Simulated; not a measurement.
**Step by step: CdO, relaxation of cell and atoms**

The calculation used an electronic-structure code, DFT, PBE, PAW with the program's default frozen-core files, scalar-relativistic.

Command: `dft run input.yaml --threads 1 --pin off --max-ram 4096MiB --backend cpu --events-out ev --progress --plain --runs-dir out` The run took 78 s on 1 thread of AMD EPYC 7R43 64-Core Processor (Zen 3), with other jobs on the host, peak memory 0.47 GiB.

```yaml
crystal:
  lattice:
    - [3.4280898209, 0.0, 0.0]
    - [-1.7140449105, 2.9688128714, 0.0]
    - [0.0, 0.0, 5.5877864081]
  atoms:
    - { symbol: Cd, position: [0.3333333333, 0.6666666667, 0.0] }
    - { symbol: Cd, position: [0.6666666667, 0.3333333333, 0.5] }
    - { symbol: O, position: [0.3333333333, 0.6666666667, 0.376] }
    - { symbol: O, position: [0.6666666667, 0.3333333333, 0.876] }
kpoints:
  mp_grid: { grid: [12, 12, 7] }
scf:
  occupations: { method: fermi_dirac, width: 0.03 }
hamiltonian:
  xc: pbe
  pseudopotentials: { kind: paw }
output:
  forces: true
  stress: true
relax:
  f_tol: 0.005
  max_steps: 80
  cell: {}
```

The cell is built from the wurtzite type as a first guess.

The cutoff is 420 eV; energies and pressures of the walk include the program's estimate of the Pulay term.

Each frame lists the cell vectors (Å), then Cartesian positions (Å) and forces (eV/Å). Free energies count from the first step, -17642.1731 eV.

The walk took 9 evaluations in all; steps that aren't listed are left out.

Step 1: E = 0.0 meV, P = 24.14 GPa

```
cell 3.4281 0.0000 0.0000 -1.7140 2.9688 0.0000 0.0000 0.0000 5.5878
Cd    0.0000    1.9792    0.0000     0.000   0.000  -0.005
Cd    1.7140    0.9896    2.7939     0.000   0.000  -0.005
O     0.0000    1.9792    2.1010     0.000   0.000   0.005
O     1.7140    0.9896    4.8949     0.000   0.000   0.005
```

Step 2:

```
cell 3.5965 0.0000 0.0000 -1.7983 3.1147 0.0000 0.0000 0.0000 5.8265
Cd    0.0000    2.0764   -0.0038
Cd    1.7983    1.0382    2.9094
O     0.0000    2.0764    2.1946
O     1.7983    1.0382    5.1078
```

Step 3: E = -633.6 meV, P = 0.51 GPa

```
cell 3.6295 0.0000 0.0000 -1.8148 3.1433 0.0000 0.0000 0.0000 5.8298
Cd    0.0000    2.0955   -0.0104     0.000   0.000  -0.048
Cd    1.8148    1.0478    2.9046     0.000   0.000  -0.048
O     0.0000    2.0955    2.2024     0.000   0.000   0.048
O     1.8148    1.0478    5.1173     0.000   0.000   0.048
```

Step 4: E = -634.0 meV, P = -0.04 GPa

```
cell 3.6426 0.0000 0.0000 -1.8213 3.1546 0.0000 0.0000 0.0000 5.8156
Cd    0.0000    2.1030   -0.0162     0.000   0.000  -0.038
Cd    1.8213    1.0515    2.8916     0.000   0.000  -0.038
O     0.0000    2.1030    2.2029     0.000   0.000   0.039
O     1.8213    1.0515    5.1107     0.000   0.000   0.039
```

Step 5: E = -634.5 meV, P = 0.00 GPa

```
cell 3.6460 0.0000 0.0000 -1.8230 3.1575 0.0000 0.0000 0.0000 5.8008
Cd    0.0000    2.1050   -0.0229     0.000   0.000  -0.003
Cd    1.8230    1.0525    2.8775     0.000   0.000  -0.003
O     0.0000    2.1050    2.2040     0.000   0.000   0.003
O     1.8230    1.0525    5.1044     0.000   0.000   0.003
```

Step 6: E = -694.4 meV, P = 1.22 GPa (the cell of the step before, solved again on a basis chosen afresh, hence the jump)

Q: Give the energy and forces of step 2.

A: E = -622.5 meV, P = 2.71 GPa
```
Cd    0.0000    2.0764   -0.0038     0.000   0.000  -0.042
Cd    1.7983    1.0382    2.9094     0.000   0.000  -0.042
O     0.0000    2.0764    2.1946     0.000   0.000   0.043
O     1.7983    1.0382    5.1078     0.000   0.000   0.043
```

Q: How does the relaxation end?

A: It converges, with a = 3.669 Å, b = 3.669 Å, c = 5.799 Å, α = 90.00°, β = 90.00°, γ = 120.00° (conventional cell, space group P6_3mc). The last solve (on a basis chosen afresh for the final cell, so its energy is not quite comparable) gives E = -697.9 meV, P = 0.01 GPa:
```
cell 3.6691 0.0000 0.0000 -1.8345 3.1775 0.0000 0.0000 0.0000 5.7989
Cd    0.0000    2.1183   -0.0286     0.000   0.000   0.000
Cd    1.8345    1.0592    2.8708     0.000   0.000   0.000
O     0.0000    2.1183    2.2090     0.000   0.000   0.000
O     1.8345    1.0592    5.1085     0.000   0.000   0.000
```
